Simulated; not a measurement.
# linear V chain, moments started antiparallel: period, moment and channels by functional, part 3 of 4

Wanted: the relaxed geometry and the open channels of the linear V chain, moments started antiparallel, by several methods.

DFT PBE, plane waves, PAW; relaxation of a chain's period (the session's first sound run).

So far, conductance of the lead as this run defines it (G₀): step 3 (bands of the perfect wire, level PBE, cutoff 420 eV) 1.42; step 5 (bands of the perfect wire, level r2SCAN, cutoff 500 eV) 0.328. Also absolute moment (μB): step 2 (relaxation of atoms and period, level PBE, cutoff 420 eV) 4.77; step 3 4.72; step 4 (r2SCAN, cutoff 500 eV) 6.54.

## Step 6: The relaxed wire

This step: DFT PBEsol, plane waves, PAW; relaxation of a chain's period.

The relaxation is repeated under another functional. PBEsol weakens PBE's gradient terms and usually lands between LDA and PBE.

Contents of input.yaml:

```yaml
crystal:
  lattice:
    - [7.5, 0.0, 0.0]
    - [0.0, 7.5, 0.0]
    - [0.0, 0.0, 5.814]
  atoms:
    - { symbol: V, position: [0.5, 0.5, 0.0], spin: 3.0 }
    - { symbol: V, position: [0.5, 0.5, 0.5], spin: -3.0 }
magnetization:
  spin_polarized: true
kpoints:
  mp_grid: { grid: [1, 1, 14] }
scf:
  occupations: { method: fermi_dirac, width: 0.05 }
hamiltonian:
  xc: pbesol
relax:
  cell: { fix: [a, b, alpha, beta, gamma] }
  max_steps: 60
```

Launch:

```sh
$ dft run input.yaml --threads 4 --pin off --max-ram 8192MiB --backend cpu --events-out ev --progress --plain --runs-dir out
```

Numbers of over 12 decimals in the logs are rounded to 6 here.

The log of the run:

```text
[...]
Crystal: 2 atoms, lattice volume = 327.038 Å³
Basis set: ecut = 420 eV, 6411 PW (Γ), exchange–correlation on 108×108×80 points (8 copies of the dense FFT grid, shifted against one another)
Bands: 20, of which v1, the nominal top of the filled ones, is band 13 counted from 1 (12 counted from 0)
Symmetry: 16 space group operations
[...]
0.000000      -0.310518       0.000000
        0.000000       0.000000      -0.046670
  P = ⅓ Tr σ = -0.2226 GPa (-2.226 kbar)
--- Relaxed structure (11 steps of the walk, 11 accepted, 1 SCFs on fresh bases) ---
[...]
cell:  # Å, volume = 229.2621 Å³
    - [7.5, 0.0, 0.0]
    - [0.0, 7.5, 0.0]
    - [0.0, 0.0, 4.075771]
  atoms:
    - { symbol: V, position: [0.5, 0.5, 0.0] }
    - { symbol: V, position: [0.5, 0.5, 0.5] }
[key lines of the parts left out:]
SCF converged after 9 iterations
Magnetization: 0.0000 μB (13.0000 up, 13.0000 down)
Free energy (F): -5762.145156 eV
Fermi energy:    -1.581661 eV
```

Run time: 15 s. Hardware: 4 threads of Arm Neoverse V2, shared host; peak memory 0.61 GiB; 54 s of CPU time.

Relaxation path:

```csv
step,energy less that of the first step (eV),largest force component (eV/Å),pressure (GPa),volume (Å³)
1,0.0000,0.0000,-0.91,327.04
2,-0.1918,0.0000,-0.93,313.31
3,-0.4180,0.0000,-0.95,297.37
4,-0.6415,0.0000,-0.93,281.43
5,-0.8498,0.0000,-0.85,265.48
6,-1.0107,0.0000,-0.59,249.13
7,-1.0678,0.0000,-0.48,238.48
8,-1.0785,0.0000,0.26,222.54
9,-1.0989,0.0000,-0.41,232.77
10,-1.1052,0.0000,-0.10,227.46
11,-1.1066,0.0000,-0.22,229.26
12*,-1.1050,0.0000,-0.22,229.26
```

Relaxation steps marked * repeat the geometry before them on a plane-wave basis chosen anew for their cell, so energy and pressure can jump there.

The run keeps the 16 symmetry operations that it works with, so distortions that break them were not tested.

```csv
cell as run,before,after,change
c (Å),5.814,4.076,-29.9 %
```

Final coordinates:

```xyz
2
Lattice="7.5000 0.0000 0.0000 0.0000 7.5000 0.0000 0.0000 0.0000 4.0758" Properties=species:S:1:pos:R:3
V     3.7500    3.7500    0.0000
V     3.7500    3.7500    2.0379
```

The cell's length comes to 4.076 Å, -7.8 % against the first run, with an absolute moment of 3.06 μB a cell. That is -30 % against the start, more than a small adjustment.

The cell shrank by 29.9 % in its periodic edges.

## Step 7: The perfect wire, level PBEsol, cutoff 420 eV

This step: DFT PBEsol, plane waves, PAW; channels and complex bands of a perfect chain.

The channels are counted again under PBEsol, at the period that it gave.

Contents of input.yaml:

```yaml
crystal:
  lattice:
    - [7.5, 0.0, 0.0]
    - [0.0, 7.5, 0.0]
    - [0.0, 0.0, 4.0757707336]
  atoms:
    - { symbol: V, position: [0.5, 0.5, 0.0], spin: 1.06 }
    - { symbol: V, position: [0.5, 0.5, 0.5], spin: -1.06 }
magnetization:
  spin_polarized: true
kpoints:
  mp_grid: { grid: [1, 1, 20] }
  band_path: { path: ["Γ", Z], npoints: 60 }
scf:
  occupations: { method: fermi_dirac, width: 0.05 }
hamiltonian:
  xc: pbesol
output:
  transmission:
    e_range: [-2, 2]
    de: 0.035
    kmesh: [1, 1]
    reduced_basis: true
    leads: [[0, 0]]
  dos: { projected: true, e_range: [-6, 4] }
```

The log of the run:

```text
[...]
Crystal: 2 atoms, lattice volume = 229.262 Å³
Basis set: ecut = 420 eV, 4469 PW (Γ)
Bands: 19, of which v1, the nominal top of the filled ones, is band 13 counted from 1 (12 counted from 0)
Symmetry: 16 space group operations
[...]
k-points: 11 of 20
[...]
Starting moments: Σ|m| = 2.12 μB on 2 of 2 sites
[...]
--- Transmission ---
  basis      : 497 plane waves across, 6 finite elements along
  points     : 1, standing for a mesh of 1 x 1
[...]
crystal 0  : V2, at the sites [0, 0], period 4.0758 Å: whole cells are its period
[...]
filled         : 8.8 meV over the level at which it is neutral
    channels       : 3.000000e0 up, 3.000000e0 down
[...]
[key lines of the parts left out:]
SCF converged after 12 iterations
Magnetization: 0.0000 μB (13.0000 up, 13.0000 down)
Free energy (F): -5762.140361 eV
Fermi energy:    -1.586411 eV
```

Run time: 37 s. Hardware: 4 threads; peak memory 0.62 GiB; 2.3 min of CPU time.

At the computed energy nearest the Fermi level there are 3 spin-up and 3 spin-down channels, and the thermal average gives 3.02 G₀.

## Step 8: Relaxing the period

This step: DFT RPBE, plane waves, PAW; relaxation of a chain's period.

The relaxation is repeated under another functional. RPBE strengthens the exchange enhancement and tends to longer, weaker bonds than PBE.

input.yaml, the sections that differ from step 7:

```yaml
crystal:
  lattice:
    - [7.5, 0.0, 0.0]
    - [0.0, 7.5, 0.0]
    - [0.0, 0.0, 5.814]
  atoms:
    - { symbol: V, position: [0.5, 0.5, 0.0], spin: 3.0 }
    - { symbol: V, position: [0.5, 0.5, 0.5], spin: -3.0 }
kpoints:
  mp_grid: { grid: [1, 1, 14] }
hamiltonian:
  xc: rpbe
relax:
  cell: { fix: [a, b, alpha, beta, gamma] }
  max_steps: 60
# magnetization, scf: as in step 7
# output: removed
```

The log of the run:

```text
[...]
Crystal: 2 atoms, lattice volume = 327.038 Å³
Basis set: ecut = 420 eV, 6411 PW (Γ), exchange–correlation on 108×108×80 points (8 copies of the dense FFT grid, shifted against one another)
Bands: 20, of which v1, the nominal top of the filled ones, is band 13 counted from 1 (12 counted from 0)
Symmetry: 16 space group operations
[...]
0.000000      -0.316290       0.000000
        0.000000       0.000000      -0.007162
  P = ⅓ Tr σ = -0.2132 GPa (-2.132 kbar)
--- Relaxed structure (7 steps of the walk, 7 accepted, 1 SCFs on fresh bases) ---
[...]
cell:  # Å, volume = 262.2894 Å³
    - [7.5, 0.0, 0.0]
    - [0.0, 7.5, 0.0]
    - [0.0, 0.0, 4.662922]
  atoms:
    - { symbol: V, position: [0.5, 0.5, 0.0] }
    - { symbol: V, position: [0.5, 0.5, 0.5] }
[key lines of the parts left out:]
SCF converged after 9 iterations
Magnetization: 0.0000 μB (13.0000 up, 13.0000 down)
Free energy (F): -5826.603454 eV
Fermi energy:    -1.323773 eV
```

Elapsed: 10 s, on 4 threads; peak memory 0.61 GiB; 36 s of CPU time.

Relaxation path:

```csv
step,energy less that of the first step (eV),largest force component (eV/Å),pressure (GPa),volume (Å³)
1,0.0000,0.0000,-0.69,327.04
2,-0.0895,0.0000,-0.67,317.50
3,-0.2260,0.0000,-0.61,301.56
4,-0.3372,0.0000,-0.51,285.62
5,-0.4043,0.0000,-0.33,269.27
6,-0.4127,0.0000,-0.18,260.61
7,-0.4131,0.0000,-0.21,262.29
8*,-0.4102,0.0000,-0.21,262.29
```

Relaxation steps marked * repeat the geometry before them on a plane-wave basis chosen anew for their cell, so energy and pressure can jump there.

Forces are held to the 16 operations that the run works with; a distortion that breaks them can't arise in this run.

```csv
cell as run,before,after,change
c (Å),5.814,4.663,-19.8 %
```

The relaxed structure:

```
V
1.0
     7.50000    0.00000    0.00000
     0.00000    7.50000    0.00000
     0.00000    0.00000    4.66292
V
2
Direct
  0.50000 0.50000 0.00000
  0.50000 0.50000 0.50000
```

The cell's length comes to 4.663 Å, +5.4 % against the first run, with an absolute moment of 5.57 μB a cell. That is -20 % against the start, more than a small adjustment.

## Step 9: Bands of the perfect wire, level RPBE, cutoff 420 eV

This step: DFT RPBE, plane waves, PAW; channels and complex bands of a perfect chain.

The channels are counted again under RPBE, at the period that it gave.

Contents of input.yaml:

```yaml
crystal:
  lattice:
    - [7.5, 0.0, 0.0]
    - [0.0, 7.5, 0.0]
    - [0.0, 0.0, 4.6629219651]
  atoms:
    - { symbol: V, position: [0.5, 0.5, 0.0], spin: 2.1 }
    - { symbol: V, position: [0.5, 0.5, 0.5], spin: -2.1 }
magnetization:
  spin_polarized: true
kpoints:
  mp_grid: { grid: [1, 1, 18] }
  band_path: { path: ["Γ", Z], npoints: 60 }
scf:
  occupations: { method: fermi_dirac, width: 0.05 }
hamiltonian:
  xc: rpbe
output:
  transmission:
    e_range: [-2, 2]
    de: 0.035
    kmesh: [1, 1]
    reduced_basis: true
    leads: [[0, 0]]
  dos: { projected: true, e_range: [-6, 4] }
```

The log of the run:

```text
[...]
Crystal: 2 atoms, lattice volume = 262.289 Å³
Basis set: ecut = 420 eV, 5127 PW (Γ)
Bands: 20, of which v1, the nominal top of the filled ones, is band 13 counted from 1 (12 counted from 0)
Symmetry: 16 space group operations
[...]
k-points: 10 of 18
[...]
Starting moments: Σ|m| = 4.2 μB on 2 of 2 sites
[...]
--- Transmission ---
  basis      : 497 plane waves across, 6 finite elements along
  points     : 1, standing for a mesh of 1 x 1
[...]
crystal 0  : V2, at the sites [0, 0], period 4.6629 Å: whole cells are its period
[...]
filled         : 33.1 meV under the level at which it is neutral
    channels       : 1.000000e0 up, 1.000000e0 down
[...]
[key lines of the parts left out:]
SCF converged after 2 iterations
Magnetization: 0.0000 μB (13.0000 up, 13.0000 down)
Free energy (F): -5826.616496 eV
Fermi energy:    -1.294638 eV
```

The job ended after 85 s (4 threads; peak memory 0.66 GiB).

At the computed energy nearest the Fermi level there are 1 spin-up and 1 spin-down channels, and the thermal average gives 1.07 G₀.

## Step 10: Side by side

Times are for 4 threads of Arm Neoverse V2, shared host. The runs compared:

```csv
no.,level,conductance of the lead as this run defines it (G₀),absolute moment (μB),time,memory (GiB)
1,PBE,1.415,4.718,87 s,0.65
2,r2SCAN,0.3282,6.541,4.3 min,1.2
3,PBEsol,3.023,3.170,37 s,0.62
4,RPBE,1.074,5.536,85 s,0.66
```

## Step 11: Relaxing the period, cutoff 1142.88 eV

This step: DFT PBE, plane waves, norm-conserving; relaxation of a chain's period.

The same functional on other atomic datasets tests how far the result hangs on the treatment of the cores. Against the first PBE run of this kind, the cutoff is 1142.88 eV against 420.

Contents of input.yaml:

```yaml
crystal:
  lattice:
    - [7.5, 0.0, 0.0]
    - [0.0, 7.5, 0.0]
    - [0.0, 0.0, 5.814]
  atoms:
    - { symbol: V, position: [0.5, 0.5, 0.0], spin: 3.0 }
    - { symbol: V, position: [0.5, 0.5, 0.5], spin: -3.0 }
magnetization:
  spin_polarized: true
kpoints:
  mp_grid: { grid: [1, 1, 14] }
scf:
  occupations: { method: fermi_dirac, width: 0.05 }
hamiltonian:
  xc: pbe
  pseudopotentials: { kind: nc }
relax:
  cell: { fix: [a, b, alpha, beta, gamma] }
  max_steps: 60
```

The log of the run:

```text
[...]
Crystal: 2 atoms, lattice volume = 327.038 Å³
Basis set: ecut = 1142.878222 eV, 28737 PW (Γ), exchange–correlation on 180×180×144 points (8 copies of the dense FFT grid, shifted against one another)
Bands: 20, of which v1, the nominal top of the filled ones, is band 13 counted from 1 (12 counted from 0)
Symmetry: 16 space group operations
[...]
0.000000      -0.332035       0.000000
        0.000000       0.000000       0.011462
  P = ⅓ Tr σ = -0.2175 GPa (-2.175 kbar)
--- Relaxed structure (6 steps of the walk, 6 accepted, 1 SCFs on fresh bases) ---
[...]
cell:  # Å, volume = 251.1650 Å³
    - [7.5, 0.0, 0.0]
    - [0.0, 7.5, 0.0]
    - [0.0, 0.0, 4.465155]
  atoms:
    - { symbol: V, position: [0.5, 0.5, 0.0] }
    - { symbol: V, position: [0.5, 0.5, 0.5] }
[key lines of the parts left out:]
SCF converged after 6 iterations
Magnetization: 0.0000 μB (13.0000 up, 13.0000 down)
Free energy (F): -4171.523351 eV
Fermi energy:    -1.488897 eV
```

The job ended after 30 s (4 threads; peak memory 1.5 GiB; 1.9 min of CPU time).

The cell's length comes to 4.465 Å, +1.0 % against the first run, with an absolute moment of 5.04 μB a cell. That is -23 % against the start, more than a small adjustment.

## Step 12: Relaxation of atoms and period

This step: DFT PBE, plane waves, PAW; relaxation of a chain's period.

The same relaxation without spin shows what magnetism does to the bond.

input.yaml, the sections that differ from step 11:

```yaml
crystal:
  lattice:
    - [7.5, 0.0, 0.0]
    - [0.0, 7.5, 0.0]
    - [0.0, 0.0, 5.814]
  atoms:
    - { symbol: V, position: [0.5, 0.5, 0.0] }
    - { symbol: V, position: [0.5, 0.5, 0.5] }
hamiltonian:
  xc: pbe
# kpoints, scf, relax: as in step 11
# magnetization: removed
```

The log of the run:

```text
[...]
Crystal: 2 atoms, lattice volume = 327.038 Å³
Basis set: ecut = 420 eV, 6411 PW (Γ), exchange–correlation on 108×108×80 points (8 copies of the dense FFT grid, shifted against one another)
Bands: 17, of which v1, the nominal top of the filled ones, is band 13 counted from 1 (12 counted from 0)
Symmetry: 32 space group operations
[...]
k-points: 8 of 14
[...]
-0.305269      -0.000000       0.000000
       -0.000000      -0.305269       0.000000
        0.000000       0.000000       0.035180
  P = ⅓ Tr σ = -0.1918 GPa (-1.918 kbar)
--- Relaxed structure (9 steps of the walk, 9 accepted, 1 SCFs on fresh bases) ---
[...]
cell:  # Å, volume = 227.1048 Å³
    - [7.5, 0, 0.0]
    - [0, 7.5, 0.0]
    - [0.0, 0.0, 4.037418]
  atoms:
    - { symbol: V, position: [0.5, 0.5, 0.0] }
    - { symbol: V, position: [0.5, 0.5, 0.500000] }
[key lines of the parts left out:]
SCF converged after 8 iterations
Free energy (F): -5816.930528 eV
Fermi energy:    -1.438321 eV
```

It took 7.5 s on 4 threads; peak memory 0.55 GiB; 27 s of CPU time.

The cell's length comes to 4.037 Å, -8.7 % against the first run, with spin left out. The two atoms stand evenly on a line, so the true period is half of it. That is -31 % against the start, more than a small adjustment.

## Step 13: The series together

Times are for 4 threads of Arm Neoverse V2, shared host. The runs compared:

```csv
no.,level,cell length along the wire (Å),absolute moment (μB),time,memory (GiB)
1,PBE,4.423,4.773,9.5 s,0.6
2,r2SCAN,4.855,6.545,50 s,1.3
3,PBEsol,4.076,3.063,15 s,0.61
4,RPBE,4.663,5.574,10 s,0.61
5,"PBE, NC files",4.465,5.039,30 s,1.5
6,"PBE, no spin",4.037,0,7.5 s,0.55
```

(Continued in part 4 of 4.)

[Logs are printed without paths, hosts, clocks, repeated set-up lines and the standing remarks that a program may print on its own settings, such as how far it seeks lower states.]

[Hosts, paths, dates, database ids (printed as entryN), source tags and the programs' standing remarks are cut or masked in the printed files.]
